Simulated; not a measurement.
## Na₃Sb: from a first guess to the relaxed D03 type

First guess:

```
CELL_PARAMETERS angstrom
0.00000 3.77840 3.77840
3.77840 0.00000 3.77840
3.77840 3.77840 0.00000
ATOMIC_POSITIONS crystal
Sb 0.00000 0.00000 0.00000
Na 0.50000 0.50000 0.50000
Na 0.25000 0.25000 0.25000
Na 0.75000 0.75000 0.75000
```

Theory: DFT, PBE, PAW with the program's default frozen-core files, scalar-relativistic.

Cell and atoms relax within the symmetry of the start on a 8×8×8 k mesh with 0.05 eV Fermi–Dirac smearing.

The start is built from a prototype, known or not as a phase of this compound; the cutoff is 420 eV.

No spin–orbit coupling, which matters for the heavy atoms here.

Q: What is the pressure of the first guess?

A: -0.18 GPa.

Q: What does it relax to?

A: a = 7.535 Å, b = 7.535 Å, c = 7.535 Å, α = 90.00°, β = 90.00°, γ = 90.00° (conventional cell), 26.74 Å³ per atom:
```xyz
4
Lattice="0.0000 3.7677 3.7677 3.7677 0.0000 3.7677 3.7677 3.7677 0.0000" Properties=species:S:1:pos:R:3 pbc="T T T"
Sb    0.0000    0.0000    0.0000
Na    3.7677    3.7677    3.7677
Na    1.8839    1.8839    1.8839
Na    5.6516    5.6516    5.6516
```

Q: How much energy does the relaxation release?

A: 0 meV/atom.

The run behind this (4 atoms in its input) took 13 s of wall time on one thread (processor not recorded). The program was a development build.
